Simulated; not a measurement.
Method: DFT PBE, scalar-relativistic, plane waves, PAW. All cells share a 420 eV cutoff and Γ-centred k meshes spaced at most about 0.3 Å⁻¹ (about 0.25 or finer for metals, 2π included). Spin is collinear in cells that carry moments; the others ran without spin or lost their moments.

All energies are static (0 K, no zero-point motion).

Compare these two cells of WBrF3, each relaxed at this level.

1. (no moments)

```cif
data_structure
_symmetry_space_group_name_H-M 'Pm-3m'
_symmetry_Int_Tables_number 221
_cell_length_a 4.1174
_cell_length_b 4.1174
_cell_length_c 4.1174
_cell_angle_alpha 90.000
_cell_angle_beta 90.000
_cell_angle_gamma 90.000
_cell_volume 69.80
loop_
_atom_site_label
_atom_site_type_symbol
_atom_site_symmetry_multiplicity
_atom_site_Wyckoff_symbol
_atom_site_fract_x
_atom_site_fract_y
_atom_site_fract_z
_atom_site_occupancy
W1 W 1 b 0.50000 0.50000 0.50000 1
Br1 Br 1 a 0.00000 0.00000 0.00000 1
F1 F 3 c 0.00000 0.50000 0.50000 1
```

2. (parallel moments up to 1.2 μB, with smaller opposite ones on Br)

```cif
data_structure
_symmetry_space_group_name_H-M 'Pm-3m'
_symmetry_Int_Tables_number 221
_cell_length_a 4.1667
_cell_length_b 4.1667
_cell_length_c 4.1667
_cell_angle_alpha 90.000
_cell_angle_beta 90.000
_cell_angle_gamma 90.000
_cell_volume 72.34
loop_
_atom_site_label
_atom_site_type_symbol
_atom_site_symmetry_multiplicity
_atom_site_Wyckoff_symbol
_atom_site_fract_x
_atom_site_fract_y
_atom_site_fract_z
_atom_site_occupancy
W1 W 1 b 0.50000 0.50000 0.50000 1
Br1 Br 1 a 0.00000 0.00000 0.00000 1
F1 F 3 c 0.00000 0.50000 0.50000 1
```

Task: Which magnetic state is lower, and by how much?

Result: Cell 2 is lower, by 19 meV/atom. The two are one arrangement of atoms in two magnetic states, so this is the energy between those states, with the strain that each brings. Cell 1 has the cubic perovskite type, space group Pm-3m (No. 221), 14.0 Å³/atom and no gap on its mesh; cell 2 has the cubic perovskite type, space group Pm-3m (No. 221), 14.5 Å³/atom and no gap. The lower one is the more open, so pressure narrows the difference. In cell 1, W is surrounded by 6 F at 2.06 Å and 8 Br at 3.57 Å; Br has 12 F at 2.91 Å (long contacts); F has 2 W at 2.06 Å, 4 Br at 2.91 Å and 8 F at 2.91 Å. In cell 2, W is surrounded by 6 F at 2.08 Å and 8 Br at 3.61 Å; Br is surrounded by 12 F at 2.95 Å (long contacts); F is surrounded by 2 W at 2.08 Å, 4 Br at 2.95 Å and 8 F at 2.95 Å. Both come from invented guesses.

For metals, differences of a few meV/atom aren't resolved. Spin–orbit coupling, which can matter for W, is left out. The magnetic state reached may not be the lowest. Cells relaxed within their symmetry can be saddle points.
